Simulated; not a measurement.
## Density of states of TlI

```xyz
4
Lattice="6.0281 0.0000 0.0000 -3.0141 5.2205 0.0000 0.0000 0.0000 7.0968" Properties=species:S:1:pos:R:3 pbc="T T T"
Tl    0.0000    3.4803   -0.4397
Tl    3.0141    1.7402    3.1087
I     0.0000    3.4803    3.1081
I     3.0141    1.7402    6.6565
```

The conventional cell has a = 6.028 Å, b = 6.028 Å, c = 7.097 Å, α = 90.00°, β = 90.00°, γ = 120.00°. Around Tl (atom 1) lie 5 I at 3.48 to 3.55 Å. I (atom 3) has 5 Tl at 3.48 to 3.55 Å as nearest neighbours.

The cell was built from the wurtzite type and relaxed in the same program, and has space group P6_3/mmc; it needn't be a known or the stable phase. The relaxation left the symmetry of that type.

No spin–orbit coupling, which matters for the heavy atoms here.

Theory: DFT, PBE, all-electron LAPW, scalar-relativistic.

Sampling and basis: a Γ-centred 9×9×5 k mesh, Fermi–Dirac smearing of 0.05 eV, basis error target 0.5 meV/atom, no spin polarisation.

Q: Which of the resolved shells contributes most in the top eV of the valence band?

A: I 5p, with 81 % of all states there; Tl 6s follows with 12 %.

Q: Where is the centre of the filled Tl 5d states between -13 eV and the top of the filled states?

A: -10.16 eV from the valence-band top.

Q: Tabulate the density of states.

A: States per eV and cell, averaged over 0.6 eV, from -11.8 to 6.6 eV, with energies (bin centres) from the valence-band top; empty bins are left out. The partial columns, the largest 3 alone, are projections on Löwdin-orthogonalised atomic shells (those that the program's projection atoms carry: the occupied ones and, for some elements, an empty d or f shell; other empty shells have no column), summed over atoms of an element. Weights on diffuse s and p shells depend on that basis and aren't pure angular character.
| E (eV) | total | Tl 5d | I 5p | Tl 6p |
| --- | --- | --- | --- | --- |
| -11.6 | 1.52 | 0.05 | 0.00 | 0.10 |
| -11.0 | 5.15 | 0.35 | 0.00 | 0.36 |
| -10.4 | 27.95 | 27.88 | 0.05 | 0.01 |
| -9.8 | 5.38 | 5.00 | 0.01 | 0.02 |
| -5.0 | 1.62 | 0.00 | 0.35 | 0.01 |
| -4.4 | 4.99 | 0.00 | 0.77 | 0.06 |
| -3.8 | 0.06 | 0.00 | 0.00 | 0.00 |
| -2.0 | 3.19 | 0.01 | 2.39 | 0.76 |
| -1.4 | 8.29 | 0.02 | 7.08 | 1.10 |
| -0.8 | 5.04 | 0.01 | 4.22 | 0.35 |
| -0.2 | 3.48 | 0.00 | 2.69 | 0.14 |
| 2.8 | 1.48 | 0.00 | 0.06 | 1.23 |
| 3.4 | 4.65 | 0.00 | 0.30 | 3.88 |
| 4.0 | 5.47 | 0.00 | 0.48 | 4.66 |
| 4.6 | 6.59 | 0.00 | 1.05 | 5.14 |
| 5.2 | 1.82 | 0.00 | 0.37 | 1.33 |
| 5.8 | 0.43 | 0.00 | 0.01 | 0.03 |
| 6.4 | 2.51 | 0.00 | 0.02 | 0.06 |

Time and hardware: the run behind this (4 atoms in its input) took 2.5 min (wall time) on one thread (processor not recorded). The program was a development build.
